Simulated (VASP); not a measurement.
# Native point defects of SrCl2

Which native defect is cheapest in SrCl2, and how does that change with the growth condition? The start is a cell from a database of measured crystal structures.

Main program and level: VASP 6.6.1; PBE; plane waves and PAW (Sr_sv, Cl), in the first sound run; inputs show where later runs differ.

## Step 1: The host crystal

Symmetry: Fm-3m, No. 225, cubic system. The conventional cell has a = 6.977 Å, b = 6.977 Å, c = 6.977 Å, α = 90.00°, β = 90.00°, γ = 90.00°. Nearest to Sr lie 8 Cl at 3.02 Å. Nearest to Cl lie 4 Sr at 3.02 Å. Farther neighbours and most contacts between anions are not listed.

Coordinates:

```xyz
3
Lattice="0.0000 3.4884 3.4884 3.4884 0.0000 3.4884 3.4884 3.4884 0.0000" Properties=species:S:1:pos:R:3 pbc="T T T"
Sr    0.0000    0.0000    0.0000
Cl    5.2325    5.2325    5.2325
Cl    1.7442    1.7442    1.7442
```

## Step 2: The host at zero pressure

First cell and atoms are relaxed at a raised cutoff, so that later runs start from this functional's own cell.

INCAR

```
SYSTEM = SrCl2
PREC = Accurate
ENCUT = 350
EDIFF = 1E-06
NELM = 120
ISMEAR = 0
SIGMA = 0.05
LREAL = .FALSE.
ALGO = Normal
GGA = PE
NBANDS = 18
LORBIT = 11
LWAVE = .FALSE.
LCHARG = .FALSE.
KPAR = 8
IBRION = 2
NSW = 40
ISIF = 3
EDIFFG = -0.02
POTIM = 0.4
```

POSCAR

```
SrCl2
1.0
    0.0000000000      3.4883500000      3.4883500000
    3.4883500000      0.0000000000      3.4883500000
    3.4883500000      3.4883500000      0.0000000000
Sr Cl
1 2
Direct
    0.0000000000      0.0000000000      0.0000000000
    0.7500000000      0.7500000000      0.7500000000
    0.2500000000      0.2500000000      0.2500000000
```

KPOINTS

```
Automatic mesh
0
Gamma
5 5 5
0 0 0
```

The projector-augmented-wave data sets are Sr_sv and Cl (PBE family, release 64).

Launch:

```
$ mpirun -np 8 vasp_std
```

The program printed:

```text
[banner, memory and clock lines left out]
running    8 mpi-ranks, on    1 nodes
 distrk:  each k-point on    1 cores,    8 groups
 distr:  one band on    1 cores,    1 groups

 POSCAR found type information on POSCAR SrCl
 POSCAR found :  2 types and       3 ions
|                                                                             |
|           W    W    AA    RRRRR   N    N  II  N    N   GGGG   !!!           |
|           W    W   A  A   R    R  NN   N  II  NN   N  G    G  !!!           |
|           W    W  A    A  R    R  N N  N  II  N N  N  G       !!!           |
|           W WW W  AAAAAA  RRRRR   N  N N  II  N  N N  G  GGG   !            |
|           WW  WW  A    A  R   R   N   NN  II  N   NN  G    G                |
|           W    W  A    A  R    R  N    N  II  N    N   GGGG   !!!           |
|                                                                             |
|     For optimal performance we recommend to set                             |
|       NCORE = 2 up to number-of-cores-per-socket                            |
|     NCORE specifies how many cores store one orbital (NPAR=cpu/NCORE).      |
|     This setting can greatly improve the performance of VASP for DFT.       |
|     The default, NCORE=1 might be grossly inefficient on modern             |
|     multi-core architectures or massively parallel machines. Do your        |
|     Unfortunately you need to use the default for GW and RPA                |
|     calculations (for HF NCORE is supported but not extensively tested      |
|     yet).                                                                   |
|                                                                             |

 LDA part: xc-table for (Slater+PW92), standard interpolation
 POSCAR, INCAR and KPOINTS ok, starting setup
 FFT: planning ... GRIDC
 FFT: planning ... GRID_SOFT
 FFT: planning ... GRID
 WAVECAR not read
 entering main loop
       N       E                     dE             d eps       ncg     rms          rms(c)
DAV:   1     0.121288087594E+03    0.12129E+03   -0.93179E+03   360   0.880E+02
DAV:   2    -0.574037851881E+01   -0.12703E+03   -0.12415E+03   476   0.200E+02
DAV:   3    -0.128163416677E+02   -0.70760E+01   -0.70599E+01   468   0.500E+01
DAV:   4    -0.130560069056E+02   -0.23967E+00   -0.23954E+00   592   0.801E+00
DAV:   5    -0.130591702799E+02   -0.31634E-02   -0.31628E-02   510   0.795E-01    0.130E+01
DAV:   6    -0.127626039850E+02    0.29657E+00   -0.65591E-01   408   0.450E+00    0.839E+00
DAV:   7    -0.127716961194E+02   -0.90921E-02   -0.38642E-01   490   0.366E+00    0.207E+00
DAV:   8    -0.127771447928E+02   -0.54487E-02   -0.58753E-02   444   0.131E+00    0.364E-01
DAV:   9    -0.127784316530E+02   -0.12869E-02   -0.21858E-03   526   0.277E-01    0.132E-01
DAV:  10    -0.127796871107E+02   -0.12555E-02   -0.94729E-04   410   0.176E-01    0.346E-02
DAV:  11    -0.127797954219E+02   -0.10831E-03   -0.91779E-05   494   0.517E-02    0.416E-02
DAV:  12    -0.127798102426E+02   -0.14821E-04   -0.15369E-05   410   0.200E-02    0.601E-03
DAV:  13    -0.127798133064E+02   -0.30637E-05   -0.45340E-06   466   0.110E-02    0.376E-03
DAV:  14    -0.127798131770E+02    0.12939E-06   -0.52114E-07   324   0.439E-03
   1 F= -.12779813E+02 E0= -.12779813E+02  d E =-.127798E+02
 curvature:   0.00 expect dE= 0.000E+00 dE for cont linesearch  0.000E+00
 trial: gam= 0.00000 g(F)=  0.109E-47 g(S)=  0.134E-01 ort = 0.000E+00 (trialstep = 0.100E+01)
 search vector abs. value=  0.134E-01
 bond charge predicted
       N       E                     dE             d eps       ncg     rms          rms(c)
DAV:   1    -0.128594047278E+02   -0.79591E-01   -0.15982E+00   476   0.822E+00    0.186E+00
DAV:   2    -0.128010153964E+02    0.58389E-01   -0.14934E-01   446   0.219E+00    0.689E-01
DAV:   3    -0.127878499896E+02    0.13165E-01   -0.36565E-02   640   0.106E+00    0.539E-01
DAV:   4    -0.127878604298E+02   -0.10440E-04   -0.24101E-03   668   0.258E-01    0.355E-01
DAV:   5    -0.127882158344E+02   -0.35540E-03   -0.23007E-03   680   0.223E-01    0.533E-02
DAV:   6    -0.127881676203E+02    0.48214E-04   -0.15756E-04   614   0.775E-02    0.167E-02
DAV:   7    -0.127881670717E+02    0.54856E-06   -0.14657E-05   482   0.194E-02    0.439E-03
DAV:   8    -0.127881671395E+02   -0.67727E-07   -0.27777E-07   318   0.312E-03
   2 F= -.12788167E+02 E0= -.12788167E+02  d E =-.835396E-02
 trial-energy change:   -0.008354  1 .order   -0.008421   -0.013437   -0.003406
 step:   1.3592(harm=  1.3395)  dis= 0.00000  next Energy=   -12.788776 (dE=-0.896E-02)
 bond charge predicted
       N       E                     dE             d eps       ncg     rms          rms(c)
DAV:   1    -0.127979479514E+02   -0.97809E-02   -0.20581E-01   482   0.295E+00    0.661E-01
DAV:   2    -0.127904326749E+02    0.75153E-02   -0.19336E-02   448   0.783E-01    0.242E-01
DAV:   3    -0.127887464652E+02    0.16862E-02   -0.48349E-03   656   0.383E-01    0.178E-01
DAV:   4    -0.127887417926E+02    0.46726E-05   -0.28684E-04   674   0.894E-02    0.121E-01
DAV:   5    -0.127887761236E+02   -0.34331E-04   -0.28361E-04   684   0.779E-02    0.197E-02
DAV:   6    -0.127887707365E+02    0.53871E-05   -0.18191E-05   616   0.270E-02    0.570E-03
DAV:   7    -0.127887702195E+02    0.51705E-06   -0.20651E-06   394   0.659E-03
   3 F= -.12788770E+02 E0= -.12788770E+02  d E =-.895704E-02
 curvature:  -0.67 expect dE=-0.207E-06 dE for cont linesearch -0.207E-06
 trial: gam= 0.00000 g(F)=  0.944E-47 g(S)=  0.310E-06 ort =-0.646E-04 (trialstep = 0.107E+01)
 search vector abs. value=  0.311E-06
 reached required accuracy - stopping structural energy minimisation
```

Elapsed: 8 s, on 8 MPI ranks of Intel Xeon Platinum 8488C (Sapphire Rapids), shared host; peak memory 1.4 GiB; 40 s of CPU time.

Lines that name or quote the potential files are left out of all logs, and their timing lines are given in words.

From OUTCAR (step 2):

```text
ion  position               nearest neighbor table
   1  0.000  0.000  0.000-   2 3.02   2 3.02   2 3.02   2 3.02   3 3.02   3 3.02   3 3.02   3 3.02

  LATTYP: Found a face centered cubic cell.
 ALAT       =     6.9767000000

 Subroutine GETGRP returns: Found 48 space group operations
 (whereof 48 operations were pure point group operations)

The static configuration has the point symmetry O_h .

 Found     10 irreducible k-points:

   k-points           NKPTS =     10   k-points in BZ     NKDIM =     10   number of bands    NBANDS=     18

   dimension x,y,z NGX =    30 NGY =   30 NGZ =   30
   dimension x,y,z NGXF=    60 NGYF=   60 NGZF=   60

   ENCUT  =  350.0 eV  25.72 Ry    5.07 a.u.   7.53  7.53  7.53*2*pi/ulx,y,z

   NELECT =      24.0000    total number of electrons

 k-points in reciprocal lattice and weights: Automatic mesh
   0.00000000  0.00000000  0.00000000       0.008
   0.20000000  0.00000000  0.00000000       0.064
   0.40000000  0.00000000  0.00000000       0.064
   0.20000000  0.20000000  0.00000000       0.048
   0.40000000  0.20000000  0.00000000       0.192
  -0.40000000  0.20000000  0.00000000       0.192
  -0.20000000  0.20000000  0.00000000       0.096
   0.40000000  0.40000000  0.00000000       0.048
  -0.40000000  0.40000000  0.00000000       0.096
  -0.40000000  0.40000000  0.20000000       0.192

 average (electrostatic) potential at core
       1 -39.0620       2 -93.2902       3 -93.2902

 E-fermi :   0.2216

 k-point     1 :       0.0000    0.0000    0.0000
  band No.  band energies     occupation
    ...
      8      -2.0655      2.00000
      9      -2.0655      2.00000
     10      -0.3691      2.00000
     11      -0.3691      2.00000
     12      -0.3691      2.00000
     13       5.1711      0.00000
     14       6.0591      0.00000
     15       6.0591      0.00000
     16       8.9383      0.00000
     17       8.9383      0.00000
    ...

 k-point     2 :       0.2000    0.0000    0.0000
  band No.  band energies     occupation
    ...
      8      -1.9292      2.00000
      9      -1.8290      2.00000
     10      -0.7713      2.00000
     11      -0.5653      2.00000
     12      -0.5653      2.00000
     13       5.9610      0.00000
     14       6.3175      0.00000
     15       6.3175      0.00000
     16       7.7711      0.00000
     17       8.5379      0.00000
    ...

 k-point     3 :       0.4000    0.0000    0.0000
  band No.  band energies     occupation
    ...
      8      -1.6164      2.00000
      9      -1.4923      2.00000
     10      -1.2786      2.00000
     11      -0.9511      2.00000
     12      -0.9511      2.00000
     13       6.6093      0.00000
     14       6.6093      0.00000
     15       6.9751      0.00000
     16       8.0795      0.00000
     17       8.4193      0.00000
    ...

  Total       -0.0028363     -0.0028363     -0.0028363      0.0000000      0.0000000      0.0000000
  in kB       -0.0519040     -0.0519040     -0.0519040      0.0000000      0.0000000      0.0000000
  external PRESSURE =      -0.0519040 kB  Pullay stress =       0.0000000 kB

  energy-cutoff  :      350.00
  volume of cell :       87.55
      direct lattice vectors                 reciprocal lattice vectors
    -0.000000000  3.524339554  3.524339554    -0.141870553  0.141870553  0.141870553
     3.524339554 -0.000000000  3.524339554     0.141870553 -0.141870553  0.141870553
     3.524339554  3.524339554  0.000000000     0.141870553  0.141870553 -0.141870553

 POSITION                                       TOTAL-FORCE (eV/Angst)
 -----------------------------------------------------------------------------------
      0.00000      0.00000      0.00000        -0.000000      0.000000      0.000000
      5.28651      5.28651      5.28651         0.000000      0.000000      0.000000
      1.76217      1.76217      1.76217        -0.000000     -0.000000     -0.000000
 -----------------------------------------------------------------------------------
    total drift:                                0.000000     -0.000000     -0.000000

  FREE ENERGIE OF THE ION-ELECTRON SYSTEM (eV)
  ---------------------------------------------------
  free  energy   TOTEN  =       -12.7887702195 eV

  energy  without entropy=      -12.7887702195  energy(sigma->0) =      -12.78877022

 reached required accuracy - stopping structural energy minimisation

 total charge
# of ion       s       p       d       tot
------------------------------------------
    1        1.995   5.762   0.143   7.900
    2        1.591   3.574   0.000   5.165
    3        1.591   3.574   0.000   5.165
--------------------------------------------------
tot          5.177  12.910   0.143  18.230

[... 3 further parts left out ...]
```

The gap is read on the k-mesh alone, so it is an upper bound where the band edges lie off the mesh. The run keeps the 48 symmetry operations of its start, so it cannot find a distortion of lower symmetry.

The steps of the relaxation:

```
step  energy less that of the first step (eV)  largest force (eV/Å)  pressure (GPa)  volume (Å³)
   1                                   0.0000                0.0000            1.11        84.90
   2                                  -0.0084                0.0000            0.28        86.84
   3                                  -0.0090                0.0000           -0.01        87.55
```

```
conventional cell, symmetrised  before  after  change
                         a (Å)   6.977  7.049  +1.0 %
                         b (Å)   6.977  7.049  +1.0 %
                         c (Å)   6.977  7.049  +1.0 %
              volume (Å³/atom)   28.30  29.18  +3.1 %
```

The relaxed structure:

```xyz
3
Lattice="0.0000 3.5243 3.5243 3.5243 0.0000 3.5243 3.5243 3.5243 0.0000" Properties=species:S:1:pos:R:3 pbc="T T T"
Sr    0.0000    0.0000    0.0000
Cl    5.2865    5.2865    5.2865
Cl    1.7622    1.7622    1.7622
```

This step gave:

| Property | Result |
| --- | --- |
| electronic cycles | 29 |
| electrons | 24 |
| free energy (TOTEN) | -12.79 eV |
| Fermi energy | 0.2216 eV |
| labelled metallic, from the levels on this mesh | no |
| gap on the k-mesh | 5.281 eV |
| least direct gap on the k-mesh | 5.540 eV |

The run ended after 3 ionic steps, 0.009 eV below its first step, once forces and stress met EDIFFG = -0.02.

[end of part 1 of 17]

[Lines on the potential files, build, host, timing and source positions are cut from VASP's logs without a mark.]

[Logs are printed without paths, hosts, clocks, repeated set-up lines and the standing remarks that a program may print on its own settings, such as how far it seeks lower states.]

[Hosts, paths, dates, database ids (printed as entryN), source tags and the programs' standing remarks are cut or masked in the printed files.]

[In band tables of VASP the shares of atoms and orbitals are scaled to a sum of 1 inside the atoms' spheres.]

[Runs that stopped without an error message from VASP are left out.]
